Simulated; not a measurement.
Elements on the sites of an ideal bcc lattice, at a guessed lattice constant:

```
Ti V Ta
1.0
     6.25051    0.00000    0.00000
     0.00000    6.25051    0.00000
     0.00000    0.00000    6.25051
Ti V Ta
6 9 1
Direct
  0.00000 0.00000 0.00000
  0.50000 0.00000 0.00000
  0.00000 0.50000 0.00000
  0.00000 0.00000 0.50000
  0.50000 0.00000 0.50000
  0.25000 0.25000 0.75000
  0.25000 0.25000 0.25000
  0.50000 0.50000 0.00000
  0.00000 0.50000 0.50000
  0.25000 0.75000 0.25000
  0.50000 0.50000 0.50000
  0.75000 0.75000 0.25000
  0.75000 0.25000 0.75000
  0.25000 0.75000 0.75000
  0.75000 0.75000 0.75000
  0.75000 0.25000 0.25000
```

Cell and atoms were relaxed without symmetry on coarser meshes and computed once more. All numbers below come from DFT r2SCAN, scalar-relativistic, plane waves, PAW.

Settings: cutoff 500 eV, Γ-centred mesh 5×5×5 on the computed 16-atom cell, Gaussian smearing of 0.10 eV; no spin polarisation.

The relaxation ran on 2×2×2 (shifted) k points with a smearing of 0.1 eV, from sites shaken by 0.02 Å.

**Question.** What does the relaxation give?

**Answer.** A volume of 15.20 Å³/atom and no gap on the mesh. It lies 0.10 eV/atom above the elements' standard states (static lattices, no corrections for gases). The atoms leave their sites by 0.18 Å (root mean square) and 0.27 Å at most, and the cell stretches by up to 3.1 % at fixed volume.

```yaml
crystal:
  lattice:
    - [6.16069, 0.02120, 0.01192]
    - [0.02120, 6.42162, -0.06406]
    - [0.01192, -0.06406, 6.14995]
  atoms:
    - { symbol: Ti, position: [0.00005, 0.98622, 0.00217] }
    - { symbol: Ti, position: [0.49517, 0.98756, 0.99060] }
    - { symbol: Ti, position: [0.99976, 0.53225, 0.00575] }
    - { symbol: Ti, position: [0.00302, 0.97870, 0.50892] }
    - { symbol: Ti, position: [0.50364, 0.98478, 0.49826] }
    - { symbol: Ti, position: [0.24111, 0.27138, 0.74631] }
    - { symbol: V, position: [0.25732, 0.27159, 0.24094] }
    - { symbol: V, position: [0.49959, 0.51360, 0.00464] }
    - { symbol: V, position: [0.00413, 0.52975, 0.49924] }
    - { symbol: V, position: [0.27307, 0.71555, 0.25265] }
    - { symbol: V, position: [0.50106, 0.51858, 0.49669] }
    - { symbol: V, position: [0.73913, 0.72318, 0.25804] }
    - { symbol: V, position: [0.72948, 0.27343, 0.75878] }
    - { symbol: V, position: [0.25842, 0.71194, 0.73380] }
    - { symbol: V, position: [0.73898, 0.70769, 0.74367] }
    - { symbol: Ta, position: [0.76890, 0.26444, 0.27358] }
```

The final mesh leaves forces up to 0.79 eV/Å and stresses up to 0.9 GPa: the relaxation ran on a coarser mesh, so the cell's shape, its bonds and its energy belong partly to that mesh.

Spin-orbit coupling is left out, which matters for the bands of heavy elements.

Run times: 5 timed runs behind this needed 6 s to 5.6 min of wall time each (median 15 s), on 1 to 4 threads of AMD EPYC 7R43 (Zen 3), where recorded. For example: r2SCAN single point, 5.4 min on 4 threads; r2SCAN cell relaxation, 5.6 min on 4 threads. Launch command of the longest: `dft run input.yaml --threads 4 --pin off --max-ram 9216MiB --backend cpu --events-out ev --progress --plain --runs-dir out`. The times give a sense of scale, and aren't a controlled comparison. Some hosts were shared, so the times are rough. The program was a development build.
